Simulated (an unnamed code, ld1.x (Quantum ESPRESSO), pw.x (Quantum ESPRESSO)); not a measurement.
# Equation-of-state test of one RRKJ potential (chlorine (Cl))

```
Element                 : chlorine
Generator               : ld1.x (Quantum ESPRESSO) 7.5
Type                    : norm-conserving RRKJ (Kleinman–Bylander form)
Functional              : PBEsol
Relativity              : scalar-relativistic
Frozen core             : [Ne]
Valence charge          : 7
Reference configuration : 3s1 3p6
Partial waves           : 3p (bound): rc 1.40 bohr; 3d channel at -0.1 Ry: rc 1.10 bohr; 3s (bound): rc 1.40 bohr
Local potential         : the s channel
Core correction         : a·sin(br)/r model core inside 0.95 bohr
```

Atomic tests: cutoffs needed: 55 Ry and 70 Ry (the cutoffs (Ry, on a coarse ladder) from which the occupation-weighted sum of valence levels, in a spherical-Bessel basis at the reference potential, stays within 10 and 1 mRy of its value at 400 Ry); ghost test: no extra level below or beside the all-electron valence levels (p, d, s, f tested) (spherical-Bessel basis up to 400 Ry, 20 bohr box); largest excitation error: +244 meV (all-electron minus pseudo) for 3s2 3p1, out of 7 test configurations.

Crystal test: fcc Cl in pw.x 7.5, no spin, 13³ k-points, Fermi–Dirac smearing 0.01 Ry, cutoffs 85/340 Ry. The reference is all-electron LAPW (unnamed code) with the same functional, mesh and smearing; V0 and B0 come from Birch–Murnaghan fits to the pressures at five volumes. Errors are pseudo minus all-electron; Δ is the rms difference of the E(V) curves that follow from these fits, minima aligned, over ±6 % about the mean V0. Mesh and smearing are coarse, so the numbers serve the comparison and aren't converged zero-temperature values; the lattice is a test structure that the element need not adopt.

All-electron: a0 = 4.256 Å (V0 = 19.28 Å³/atom), B0 = 41.8 GPa.

Question: How far does the potential miss the all-electron equation of state?

Answer: mean pressure error (GPa): -0.08; a0 (Å): 4.253; a0 error (%): -0.07; B0 error (%): +0.5; Δ (meV/atom): 0.3.

```tsv
V (Å³/atom)	P all-electron (GPa)	P pseudo (GPa)
18.335	2.39	2.30
18.817	1.08	0.99
19.300	-0.05	-0.13
19.782	-1.01	-1.09
20.265	-1.83	-1.90
```

Question: At the middle volume, how do free energy and pressure move when the wave cutoff is lowered (ecutrho kept at four times it)?

Answer:

```tsv
cutoff (Ry)	shift of F (meV/atom)	shift of P (GPa)
38	+613.2	-9.20
51	+182.4	-5.64
68	+11.2	-0.97
```

The run at the middle volume (84 k-points, 6 iterations) took about 17 s on one core of a shared host (Neoverse-V2, 96 threads, 742 GiB, load 51).
